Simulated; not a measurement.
## Structures of SrY3: which is lowest?

Plane-wave DFT with scalar-relativistic PAW potentials, cutoff 420 eV, Γ-centred meshes chosen by cell and gap, Gaussian smearing with energies taken to zero width. Every cell was relaxed (cell and atoms) in a run of its own, within the symmetry of its start. Functional: PBE.

Relaxed structures (starts from databases or built by putting these elements on another compound's sites):
A. Fm-3m, 4 atoms in the computed cell, a = 8.330 Å; sites (symmetry × multiplicity) Sr m-3m × 4, Y -43m × 8 + m-3m × 4; start: built
B. Pm-3m, 4 atoms in the computed cell, a = 5.239 Å; sites (symmetry × multiplicity) Sr m-3m × 1, Y 4/mm.m × 3; start: built

Rank them by energy. Could pressure change the order?

| structure | group | E − E(lowest) (meV/atom) | V (Å³/atom) | gap on mesh (eV) |
| --- | --- | --- | --- | --- |
| B | Pm-3m | 0.0 | 35.94 | 0.00 |
| A | Fm-3m | 38 | 36.12 | 0.00 |

B is lowest, 38 meV/atom under A. The lowest is also the densest of these, so pressure wouldn't bring one of the others in at first order. Other structures may lie lower than all of these, and vibrations aren't counted.

Of two timed runs behind this (PBE cell relaxation; inputs of 4 atoms), the shorter took 30 s of wall time and the longer 33 s, on one thread of Arm Neoverse V1. Launch command: `dft run input.yaml --threads 1 --pin off --max-ram 2560MiB --backend cpu --events-out ev --progress --plain --runs-dir out`. The hosts were shared, and the program was a development build.
